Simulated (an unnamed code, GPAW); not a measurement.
# Work function of 1T-CrSTe under 1T-VSe2, AA' at several levels

Aim: the work function of both faces of 1T-CrSTe under 1T-VSe2, AA', and its spread over functionals and bases.

Method: unnamed-code plane waves; layer without images along its normal, relaxation of atoms and in-plane cell, with D3(BJ) dispersion, in the first sound run; inputs show where later runs differ, in GPAW 26.7.0 and the unnamed code.

**1. Set-up**

The cell holds 6 atoms: 1 Te, 1 Cr, 1 S, 2 Se and 1 V. Cell: a = 3.348 Å, b = 3.347 Å, c = 25.615 Å, α = 90.0°, β = 90.0°, γ = 120.0°. Regions: layer 1: 1T-CrSTe, 3 atoms (1 Te, 1 Cr and 1 S); layer 2: 1T-VSe2, 3 atoms (2 Se and 1 V). Vacuum lies along c.

**2. Relaxation**

The atoms are relaxed first, since the surface dipole, and with it the work function, follows the positions of the outer layers.

Contents of input.yaml:

```yaml
crystal:
  lattice:
    - [3.3475, 0.0, 0.0]
    - [-1.67375, 2.8990200392, 0.0]
    - [0.0, 0.0, 25.6153779803]
  atoms:
    - { symbol: Te, position: [0.6666666667, 0.3333333333, 0.3123123932] }
    - { symbol: Cr, position: [0.0, 0.0, 0.3827277643], spin: 3.0 }
    - { symbol: S, position: [0.3333333333, 0.6666666667, 0.4323032478] }
    - { symbol: Se, position: [0.6666666667, 0.3333333333, 0.5513723477] }
    - { symbol: V, position: [0.3333333333, 0.6666666667, 0.6195299772], spin: 1.0 }
    - { symbol: Se, position: [0.0, 0.0, 0.6876876068] }
  periodic: [true, true, false]
magnetization:
  spin_polarized: true
kpoints:
  mp_grid: { grid: [9, 9, 1] }
hamiltonian:
  xc: pbe
  dispersion: d3bj
scf:
  occupations: { method: fermi_dirac, width: 0.05 }
relax:
  f_tol: 0.01
  max_steps: 90
  cell: {}
```

Command:

```bash
dft run input.yaml --threads 4 --pin off --max-ram 8192MiB --backend cpu --events-out ev --progress --plain --runs-dir out
```

Numbers of over 12 decimals in the logs are rounded to 6 here.

The program printed:

```text
Warning: crystal.periodic: the lattice vector that does not repeat stood 0.000° off the slab's normal, 25.615 Å along it as the deck builds it. The run solves the slab on a vector along the normal, 43.031 Å long, with every atom where it was (on the deck's vector they left 16.00 Å outside them, and the widest stretch free of ions among them is 3.05 Å). A fractional position that the run reports is one of the run's ce [...]
crystal.periodic: the lattice vector that does not repeat stood 0.000° off the slab's normal, 25.615 Å along it as the deck builds it. The run solves the slab on a vector along the normal, 43.031 Å long, with every atom where it was (on the deck's vector they left 16.00 Å outside them, and the widest stretch free of ions among them is 3.05 Å). A fractional position that the run reports is one of the run's cell, which [...]
Engine: dft, x86_64-unknown-linux-gnu
Pseudopotentials: kind: paw
Pseudopotential: Te, paw, valence charge 16, recommended cutoff 420 eV (normal), Te.paw
Pseudopotential: Cr, paw, valence charge 14, recommended cutoff 420 eV (normal), Cr.paw
Pseudopotential: S, paw, valence charge 6, recommended cutoff 420 eV (normal), S.paw
Pseudopotential: Se, paw, valence charge 16, recommended cutoff 420 eV (normal), Se.paw
Pseudopotential: V, paw, valence charge 13, recommended cutoff 420 eV (normal), V.paw
Functional definition: PBE
  parameter kappa = 0.804
  parameter beta = 0.066725
  exchange = pbe_x(kappa = kappa, mu = beta*pi^2/3)
  correlation = pbe_c(beta = beta)
Crystal: 6 atoms, lattice volume = 417.591 Å³
Basis set: ecut = 420 eV, 8291 PW (Γ), exchange–correlation on 48×48×576 points (8 copies of the dense FFT grid, shifted against one another)
Bands: 51, of which v1, the nominal top of the filled ones, is band 41 counted from 1 (40 counted from 0)
Symmetry: 6 space group operations
Space group: P3m1 (ITA 156), of the structure as read, at distance tolerance 7.5e-5 Å
Magnetic group: BNS 156.49 (UNI 1279), of the structure as read, at distance tolerance 7.5e-5 Å
k-points: 12 of 81 (time reversal used)
Non-local potential: Te, projectors of the file, l = 0: 2, l = 1: 2, l = 2: 2, l = 3: 2
Non-local potential: Cr, projectors of the file, l = 0: 3, l = 1: 2, l = 2: 3, l = 3: 1
Non-local potential: S, projectors of the file, l = 0: 2, l = 1: 2, l = 2: 2
Non-local potential: Se, projectors of the file, l = 0: 2, l = 1: 2, l = 2: 3, l = 3: 1
Non-local potential: V, projectors of the file, l = 0: 3, l = 1: 2, l = 2: 3, l = 3: 1
PAW form: soft (Blöchl's): semilocal exchange-correlation on the pseudo side does not see the compensation charge
PAW one-centre angular grid: Te, 590 points (default); XC on 64 Gauss nodes
PAW one-centre angular grid: Cr, 590 points (default); XC on 64 Gauss nodes
PAW one-centre angular grid: S, 110 points (default); XC on 64 Gauss nodes
PAW one-centre angular grid: Se, 590 points (default); XC on 64 Gauss nodes
PAW one-centre angular grid: V, 590 points (default); XC on 64 Gauss nodes
Starting moments: Σ|m| = 4 μB on 2 of 6 sites
Initial wavefunctions: pseudopotential atomic-orbital guess
Functional: x = pbe(κ = 0.804, μ = 0.219515), c = pbe(β = 0.066725)
SCF iter   1: F=—  HF=-25117.090658 eV  |F-HF|=—  |Δ(HF+E_count)|=         —  Δρ=2.60e-2 (↑2.60e-2 ↓1.63e-2)  dr2=1.39e1  dr2_m=2.32e-1  M=2.951 μB ∫|m|=3.678 μB  β_m=0.30  ethr=3.10e-3  ⟨swp⟩=17.2  Hψ=7683  notcnv=0
Mixer restart at iter 1: flushing history
preconditioner: auto → LDOS  [metal: Δε(μ)=0.056 eV  Ē_g=7.898 eV  σ=0.050 eV  W_gap=0.26  n_scr=28 (ndim 8)  ℏωp=10.8 eV  f_vac=0.685  D(μ)=4.95/eV (n_scr^D=20)]
spin=Collinear: LDOS preconditioning applied to the charge; magnetization (m = ρ↑ − ρ↓) channel mixes plain (no charge-response kernel on spin).
SCF iter   2: F=—  HF=-25115.658639 eV  |F-HF|=—  |Δ(HF+E_count)|=    1.43e0  Δρ=1.35e-2 (↑1.35e-2 ↓1.11e-2)  dr2=5.74e0  dr2_m=7.11e-2  M=3.048 μB ∫|m|=3.776 μB  β_m=0.46  ethr=3.10e-3  ⟨swp⟩=3.2  Hψ=2294  notcnv=0  defer=50
SCF iter   3: F=—  HF=-25115.239969 eV  |F-HF|=—  |Δ(HF+E_count)|=   4.19e-1  Δρ=3.32e-3 (↑2.77e-3 ↓3.32e-3)  dr2=1.68e-1  dr2_m=1.80e-2  M=3.114 μB ∫|m|=3.879 μB  β_m=0.56  ethr=3.10e-3  ⟨swp⟩=3.0  Hψ=2457  notcnv=0  defer=50
SCF iter   4: F=—  HF=-25115.266619 eV  |F-HF|=—  |Δ(HF+E_count)|=         —  Δρ=1.58e-3 (↑9.45e-4 ↓1.58e-3)  dr2=1.44e-2  dr2_m=4.79e-3  M=3.145 μB ∫|m|=3.969 μB  β_m=0.56  ethr=2.07e-4  ⟨swp⟩=3.4  Hψ=2566  notcnv=0  defer=47
SCF iter   5: F=—  HF=-25115.271510 eV  |F-HF|=—  |Δ(HF+E_count)|=   4.89e-3  Δρ=9.99e-4 (↑9.99e-4 ↓9.14e-4)  dr2=1.68e-3  dr2_m=3.22e-3  M=3.173 μB ∫|m|=4.022 μB  β_m=0.78  ethr=1.78e-5  ⟨swp⟩=3.0  Hψ=2289  notcnv=0  defer=47
SCF iter   6: F=—  HF=-25115.272798 eV  |F-HF|=—  |Δ(HF+E_count)|=         —  Δρ=4.75e-4 (↑4.75e-4 ↓4.31e-4)  dr2=3.99e-4  dr2_m=7.11e-4  M=3.186 μB ∫|m|=4.059 μB  β_m=0.78  ethr=2.08e-6  ⟨swp⟩=3.3  Hψ=2340  notcnv=0  defer=48
SCF iter   7: F=—  HF=-25115.272759 eV  |F-HF|=—  |Δ(HF+E_count)|=   3.87e-5  Δρ=2.12e-4 (↑2.12e-4 ↓1.59e-4)  dr2=4.48e-4  dr2_m=1.14e-4  M=3.189 μB ∫|m|=4.078 μB  β_m=0.85  ethr=4.92e-7  ⟨swp⟩=3.0  Hψ=2583  notcnv=0  defer=48
SCF iter   8: F=—  HF=-25115.272762 eV  |F-HF|=—  |Δ(HF+E_count)|=   2.61e-6  Δρ=5.65e-5 (↑5.65e-5 ↓5.31e-5)  dr2=7.99e-5  dr2_m=7.72e-6  M=3.192 μB ∫|m|=4.083 μB  β_m=0.89  ethr=4.92e-7  ⟨swp⟩=2.9  Hψ=1938  notcnv=0  defer=48
SCF iter   9: F=—  HF=-25115.272763 eV  |F-HF|=—  |Δ(HF+E_count)|=   1.20e-6  Δρ=5.52e-5 (↑5.52e-5 ↓3.00e-5)  dr2=3.40e-5  dr2_m=3.51e-6  M=3.191 μB ∫|m|=4.084 μB  β_m=0.69  ethr=9.86e-8  ⟨swp⟩=3.8  Hψ=2835  notcnv=0  defer=48
SCF iter  10: F=—  HF=-25115.272754 eV  |F-HF|=—  |Δ(HF+E_count)|=   8.93e-6  Δρ=5.73e-6 (↑5.73e-6 ↓4.11e-6)  dr2=9.42e-7  dr2_m=4.81e-8  M=3.192 μB ∫|m|=4.084 μB  β_m=0.78  ethr=4.20e-8  ⟨swp⟩=2.5  Hψ=1928  notcnv=0  defer=48
SCF iter  11: F=—  HF=-25116.564608 eV  |F-HF|=—  |Δ(HF+E_count)|=         —  Δρ=2.93e-2 (↑2.93e-2 ↓2.91e-2)  dr2=1.48e-2  dr2_m=3.26e0  M=1.396 μB ∫|m|=4.132 μB  β_m=1.00  ethr=1.16e-9  ⟨swp⟩=3.2  Hψ=2214  notcnv=0  defer=48
Mixer restart at iter 11: flushing history
SCF iter  12: F=—  HF=-25115.277324 eV  |F-HF|=—  |Δ(HF+E_count)|=    1.29e0  Δρ=2.41e-3 (↑2.41e-3 ↓2.07e-3)  dr2=4.24e-2  dr2_m=1.88e-2  M=1.572 μB ∫|m|=3.997 μB  β_m=0.78  ethr=6.17e-5  ⟨swp⟩=3.7  Hψ=2785  notcnv=0  defer=48
SCF iter  13: F=—  HF=-25115.270547 eV  |F-HF|=—  |Δ(HF+E_count)|=   6.78e-3  Δρ=7.41e-4 (↑4.15e-4 ↓7.41e-4)  dr2=7.07e-4  dr2_m=1.20e-3  M=1.553 μB ∫|m|=3.987 μB  β_m=0.87  ethr=5.23e-5  ⟨swp⟩=3.0  Hψ=1922  notcnv=0  defer=49
[...]
preconditioner: auto → LDOS  [metal: Δε(μ)=0.068 eV  Ē_g=7.546 eV  σ=0.050 eV  W_gap=0.33  n_scr=22 (ndim 8)  ℏωp=10.7 eV  f_vac=0.699  D(μ)=2.40/eV (n_scr^D=12)]
spin=Collinear: LDOS preconditioning applied to the charge; magnetization (m = ρ↑ − ρ↓) channel mixes plain (no charge-response kernel on spin).
SCF iter   2: F=—  HF=-25115.731026 eV  |F-HF|=—  |Δ(HF+E_count)|=   3.97e-3  Δρ=2.28e-5 (↑2.28e-5 ↓2.16e-5)  dr2=2.10e-7  dr2_m=1.96e-8  M=3.220 μB ∫|m|=3.916 μB  β_m=0.63  ethr=1.78e-9  ⟨swp⟩=4.0  Hψ=2985  notcnv=0
SCF iter   3: F=—  HF=-25115.951512 eV  |F-HF|=—  |Δ(HF+E_count)|=         —  Δρ=1.47e-2 (↑1.47e-2 ↓1.44e-2)  dr2=2.65e-2  dr2_m=8.16e-1  M=2.177 μB ∫|m|=3.317 μB  β_m=1.00  ethr=2.60e-10  ⟨swp⟩=4.0  Hψ=2636  notcnv=0
Mixer restart at iter 3: flushing history
SCF iter   4: F=—  HF=-25115.723126 eV  |F-HF|=—  |Δ(HF+E_count)|=   2.28e-1  Δρ=3.56e-3 (↑3.22e-3 ↓3.56e-3)  dr2=6.91e-3  dr2_m=4.41e-2  M=2.024 μB ∫|m|=3.537 μB  β_m=0.63  ethr=6.17e-5  ⟨swp⟩=3.2  Hψ=2552  notcnv=0
SCF iter   5: F=—  HF=-25115.724711 eV  |F-HF|=—  |Δ(HF+E_count)|=   1.58e-3  Δρ=2.18e-3 (↑2.18e-3 ↓2.09e-3)  dr2=4.97e-4  dr2_m=1.75e-2  M=1.989 μB ∫|m|=3.624 μB  β_m=0.81  ethr=8.54e-6  ⟨swp⟩=2.7  Hψ=2366  notcnv=0  defer=19
SCF iter   6: F=—  HF=-25115.727954 eV  |F-HF|=—  |Δ(HF+E_count)|=   3.24e-3  Δρ=9.12e-4 (↑3.95e-4 ↓9.12e-4)  dr2=5.46e-3  dr2_m=1.34e-3  M=1.921 μB ∫|m|=3.796 μB  β_m=0.70  ethr=6.14e-7  ⟨swp⟩=4.5  Hψ=3221  notcnv=0  defer=20
SCF iter   7: F=—  HF=-25115.726767 eV  |F-HF|=—  |Δ(HF+E_count)|=   1.19e-3  Δρ=1.05e-4 (↑1.02e-4 ↓1.05e-4)  dr2=1.10e-4  dr2_m=3.56e-5  M=1.906 μB ∫|m|=3.828 μB  β_m=0.76  ethr=6.14e-7  ⟨swp⟩=3.3  Hψ=2890  notcnv=0  defer=20
SCF iter   8: F=—  HF=-25115.726767 eV  |F-HF|=—  |Δ(HF+E_count)|=         —  Δρ=5.32e-5 (↑3.43e-5 ↓5.32e-5)  dr2=1.29e-5  dr2_m=5.81e-6  M=1.904 μB ∫|m|=3.836 μB  ethr=1.35e-7  ⟨swp⟩=3.0  Hψ=2008  notcnv=0  defer=20
Mixer restart at iter 8: flushing history
SCF iter   9: F=—  HF=-25115.732137 eV  |F-HF|=—  |Δ(HF+E_count)|=         —  Δρ=2.16e-6 (↑2.16e-6 ↓2.02e-6)  dr2=3.85e-8  dr2_m=3.46e-10  M=3.220 μB ∫|m|=3.916 μB  β_m=0.76  ethr=2.60e-10  ⟨swp⟩=6.3  Hψ=3653  notcnv=0  defer=5
SCF iter  10: F=—  HF=-25115.732173 eV  |F-HF|=—  |Δ(HF+E_count)|=   3.51e-5  Δρ=6.80e-7 (↑6.80e-7 ↓6.62e-7)  dr2=2.85e-8  dr2_m=5.55e-11  M=3.220 μB ∫|m|=3.916 μB  β_m=0.61  ethr=4.75e-11  ⟨swp⟩=3.5  Hψ=2587  notcnv=0  defer=5
SCF iter  11: F=—  HF=-25115.732173 eV  |F-HF|=—  |Δ(HF+E_count)|=   9.30e-7  Δρ=4.46e-7 (↑4.46e-7 ↓4.20e-7)  dr2=3.65e-10  dr2_m=2.23e-11  M=3.220 μB ∫|m|=3.916 μB  β_m=0.73  ethr=3.52e-11  ⟨swp⟩=2.8  Hψ=1629  notcnv=0  defer=5
SCF iter  12: F=—  HF=-25115.732187 eV  |F-HF|=—  |Δ(HF+E_count)|=   1.34e-5  Δρ=1.39e-7 (↑1.39e-7 ↓1.24e-7)  dr2=5.90e-10  dr2_m=8.24e-12  M=3.220 μB ∫|m|=3.916 μB  β_m=0.73  ethr=1.00e-12  ⟨swp⟩=5.3  Hψ=3161  notcnv=0  defer=15
SCF iter  13: F=—  HF=-25115.732187 eV  |F-HF|=—  |Δ(HF+E_count)|=   3.20e-7  Δρ=7.12e-8 (↑7.12e-8 ↓6.20e-8)  dr2=8.67e-11  dr2_m=2.64e-12  M=3.220 μB ∫|m|=3.916 μB  β_m=0.87  ethr=1.00e-12  ⟨swp⟩=2.3  Hψ=1513  notcnv=0  defer=15
SCF iter  14: F=—  HF=-25115.732187 eV  |F-HF|=—  |Δ(HF+E_count)|=   1.89e-7  Δρ=3.09e-8 (↑3.09e-8 ↓1.98e-8)  dr2=2.13e-11  dr2_m=3.77e-13  M=3.220 μB ∫|m|=3.916 μB  β_m=0.77  ethr=1.00e-12  ⟨swp⟩=2.6  Hψ=1633  notcnv=0  defer=15
SCF iter  15: F=-25115.732187 eV  HF=-25115.732187 eV  |F-HF|=5.41e-9  |Δ(HF+E_count)|=   7.23e-9  Δρ=1.09e-8 (↑9.15e-9 ↓1.09e-8)  dr2=4.09e-12  dr2_m=7.31e-14  M=3.220 μB ∫|m|=3.916 μB  ethr=1.00e-12  ⟨swp⟩=8.4  Hψ=5811  notcnv=0
WARN: dispersion: an atom stands within reach of a switch of its C6 between two reference coordination numbers of its element: through that C6 alone, e_disp changes by 0.025 eV or more while the distances to its neighbours run over a stretch of 0.05 Å that contains this geometry (sites counted from 0 in the run's list of atoms or, in a supercell that it derives, in that cell's: here a list of 6) — site 1 (Cr): coordination number 6.370 (about 6.10 to 6.64 with every neighbour 0.05 Å farther or nearer), switch near 6.223 between the references 10.619 (weight 1.00) and 1.827 (weight 0.00), e_disp changing by some 0.23 eV. [rest of the remark cut]
SCF 7 converged in 15 iterations: F = -25115.732187 eV  dr2 = 4.09e-12
relax step   7: F+E_penalty+E_count = -25115.73218742 eV  Δ(F+E_penalty+E_count) = -1.598e-4 eV  max|allowed force component| = 5.408e-3 eV/Å  Δτ_max = 0.0000 Å  P = +0.011 N/m  Ω = 420.259 Å³  fix = [c, alpha, beta]  reactions: c +0.000 N/m  stress off target by 1.07e-2 N/m on what of the cell is left free  SCF on the basis re-selected at this cell (its energy is not comparable with the rows above)  (15 SCF iters)
basis re-selected at this cell: Δ(F+E_penalty+E_count) = -1.598e-4 eV, ΔP = +0.003 N/m vs the last step (what re-selecting the basis moved, of the pressure what is left beyond the Pulay correction that the steps carried, after the strain that the cell walked since its last selection, with what the two solves' SCF thresholds leave and, on support functions, any second-order correction that the steps lacked; it is no m [...]
SCF converged after 15 iterations
Magnetization: 3.2202 μB (42.1101 up, 38.8899 down)
Absolute magnetization: 3.9119 μB (∫|ρ↑−ρ↓|, with the PAW one-centre terms)
Spin contamination: 0.1785 ħ² per cell (⟨S²⟩ above its minimum at these occupations)
Per-site moments (μB) at R_I (Å): [(-0.077469, 1.138179), (2.325161, 0.940667), (-0.060084, 0.940667), (-0.044206, 1.025088), (0.675529, 1.025088), (-0.044217, 1.027817)]
Free energy (F): -25115.732187 eV
Harris-Foulkes:  -25115.732187 eV  (|F-HF|=5.41e-9)
Internal energy: -25115.711768 eV  (E = F + TS)
E sigma→0 (E₀):  -25115.721978 eV
Entropy (-TS):   -0.020420 eV (-3.403 meV/atom)
Fermi energy:    -4.761222 eV
--- Per-component energies (eV) ---
  E_band       = -2647.167881
  E_kinetic    = 1204.278992
  E_local      = -424187.579557  (includes V_loc(G=0)·N_el)
  E_nonlocal   = -1436.420737
  E_hartree    = 211445.780929
  E_xc         = -700.174796
  E_vxc        = -731.717248  (∫ρ·V_xc dr)
  E_paw        = -11395.383116  (= ΣΔE_a)
  E_vpaw       = -387.290681  (= ΣTr[D̂ρ^β])
  E_aug_tail   = -0.000689  (compensation charges beyond the density's cutoff)
  E_ewald      = 199955.960247
  E_disp       = -2.173040  (pairwise vdW)
  E_smearing   = -0.020420  (= −TS)
  E_closure    = -0.000000  (closes the sum)
  Σ components = -25115.732187   (vs F -25115.732187, Δ=0.00e0)
--- Forces (eV/Å), atoms counted from 1 ---
  atom   1  Te    -0.00000000    -0.00000000     0.00484721
  atom   2  Cr     0.00000000    -0.00000000    -0.00540838
  atom   3  S      0.00000000    -0.00000000     0.00059480
  atom   4  Se     0.00000000    -0.00000000     0.00454020
  atom   5  V     -0.00000000    -0.00000000    -0.00483955
  atom   6  Se    -0.00000000     0.00000000     0.00026609
  max |Σ_I F_I| component: 3.65e-7 eV/Å
--- 2D stress c σ (N/m, compression-positive) ---
        0.010670      -0.000000      -0.000000
       -0.000000       0.010670      -0.000000
       -0.000000      -0.000000       0.000000
  P = ½ c Tr σ = 0.0107 N/m
--- Relaxed structure (6 steps of the walk, 6 accepted, 1 SCFs on fresh bases) ---
  F+E_penalty+E_count = -25115.73218742 eV   max|allowed force component| = 5.408e-3 eV/Å   (the final SCF, on the basis selected at the relaxed cell)
  cell:  # Å, volume = 420.2591 Å³
    - [3.358178, 0.0, 0]
    - [-1.679089, 2.908268, 0]
    - [0, 0, 43.030756]
  atoms:
    - { symbol: Te, position: [0.666667, 0.333333, 0.187920] }
    - { symbol: Cr, position: [9.414463536888851e-18, 0, 0.233543] }
    - { symbol: S, position: [0.333333, 0.666667, 0.261441] }
    - { symbol: Se, position: [0.666667, 0.333333, 0.328648] }
    - { symbol: V, position: [0.333333, 0.666667, 0.364773] }
    - { symbol: Se, position: [-1.355280460359221e-17, 0, 0.401143] }
```

The job ended after 82 s (4 threads of Intel Xeon Platinum 8488C (Sapphire Rapids), shared host; peak memory 1.4 GiB).

The steps of the relaxation:

```tsv
step	energy less that of the first step (eV)	largest force component (eV/Å)	volume (Å³)
1	0.0000	1.7657	417.59
2	-0.4318	0.3671	419.41
3	-0.4565	0.1647	418.71
4	-0.4587	0.0544	420.21
5	-0.4593	0.0152	420.13
6	-0.4593	0.0054	420.26
7*	-0.4594	0.0054	420.26
```

Relaxation steps marked * repeat the geometry before them on a plane-wave basis chosen anew for their cell, so energy and pressure can jump there.

Forces are held to the 6 operations that the run works with; a distortion that breaks them can't arise in this run.

```tsv
cell as run	before	after	change
a (Å)	3.348	3.358	+0.3 %
b (Å)	3.347	3.358	+0.3 %
```

The atoms that moved most (Å, along periodic axes as changes of fractional coordinates times the final cell, across vacuum about the mean position):

```tsv
atom	dx	dy	dz	length
Se6	0.000	0.000	-0.354	0.354
Cr2	0.000	0.000	0.246	0.246
S3	0.000	0.000	0.176	0.176
V5	0.000	0.000	-0.173	0.173
Te1	0.000	0.000	0.086	0.086
Se4	0.000	0.000	0.018	0.018
```

The relaxed structure:

```xyz
6
Lattice="3.3582 0.0000 0.0000 -1.6791 2.9083 0.0000 0.0000 0.0000 43.0308" Properties=species:S:1:pos:R:3
Te    1.6791    0.9694    8.0863
Cr    0.0000    0.0000   10.0495
S     0.0000    1.9388   11.2500
Se    1.6791    0.9694   14.1420
V     0.0000    1.9388   15.6965
Se    0.0000    0.0000   17.2615
```

This step gave:

| Item | Value |
| --- | --- |
| free energy | -25115.7322 eV |
| smearing term TS | 0.02042 eV |
| magnetization | 3.220 μB |
| absolute magnetization | 3.912 μB |
| site moments | -0.07747, 2.325, -0.06008, -0.04421, 0.6755, -0.04422 μB |
| symmetry operations | 6 |

Site moment by atom:

```tsv
atom	site moment (μB)
Te1	-0.08
Cr2	2.33
S3	-0.06
Se4	-0.04
V5	0.68
Se6	-0.04
```

The relaxation lowered the energy of the cell by 0.459 eV.

(Part 1 of 3 ends here.)

[Logs are printed without paths, hosts, clocks, repeated set-up lines and the standing remarks that a program may print on its own settings, such as how far it seeks lower states.]

[Hosts, paths, dates, database ids (printed as entryN), source tags and the programs' standing remarks are cut or masked in the printed files.]
